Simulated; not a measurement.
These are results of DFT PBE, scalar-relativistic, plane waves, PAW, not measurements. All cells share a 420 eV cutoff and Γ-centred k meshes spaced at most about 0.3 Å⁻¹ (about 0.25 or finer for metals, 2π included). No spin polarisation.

Each guess is relaxed in cell and atoms at zero pressure, on a coarse mesh first where it starts far from rest and then on a converged one. The steps can't lower the symmetry of the start, but it can rise. Energies are static (0 K, no zero-point motion).

Two unrelaxed guesses for Sc4InSb:

A.

```xyz
6
Lattice="0.0000 3.8874 3.8874 3.8874 0.0000 3.8874 3.8874 3.8874 0.0000" Properties=species:S:1:pos:R:3 pbc="T T T"
Sc    2.9214    4.8534    4.8534
Sc    2.9214    2.9214    2.9214
Sc    4.8534    2.9214    4.8534
Sc    4.8534    4.8534    2.9214
In    0.0000    0.0000    0.0000
Sb    5.8311    5.8311    5.8311
```

B.

```xyz
6
Lattice="0.0000 3.9194 3.9194 3.9194 0.0000 3.9194 3.9194 3.9194 0.0000" Properties=species:S:1:pos:R:3 pbc="T T T"
Sc    4.8976    2.9412    2.9412
Sc    2.9412    2.9412    4.8976
Sc    2.9412    4.8976    2.9412
Sc    4.8976    4.8976    4.8976
In    0.0000    0.0000    0.0000
Sb    1.9597    1.9597    1.9597
```

Question: Which guess leads to the lower structure, and by how much?

Answer: Both fall into one structure. A: F-43m at 19.6 Å³/atom → F-43m at 24.2 Å³/atom; B: F-43m at 20.1 Å³/atom → F-43m at 24.2 Å³/atom. Conventional cell: a = 8.346 Å. Sc is surrounded by 6 Sc at 2.95 Å, 3 In at 3.46 Å and 3 Sb at 3.46 Å; In has 12 Sc at 3.46 Å and 4 Sb at 3.61 Å; Sb is surrounded by 12 Sc at 3.46 Å and 4 In at 3.61 Å.

Space group F-43m (No. 216). a = 8.346 Å, b = 8.346 Å, c = 8.346 Å, α = 90.00°, β = 90.00°, γ = 90.00°
```
atom  site  symmetry       x       y       z
  Sc   16e       .3m  0.3748  0.1252  0.8748
  In    4a      -43m  0.0000  0.0000  0.0000
  Sb    4c      -43m  0.2500  0.2500  0.2500
```

Ends held by symmetry can be saddle points. This end isn't the lowest form computed: that has space group P4/mmm (No. 123) and lies 260 meV/atom below it. These runs have no spin–orbit coupling, which can matter for Sb. Some types were kept out of the candidates beforehand, so the set may lack a known form.
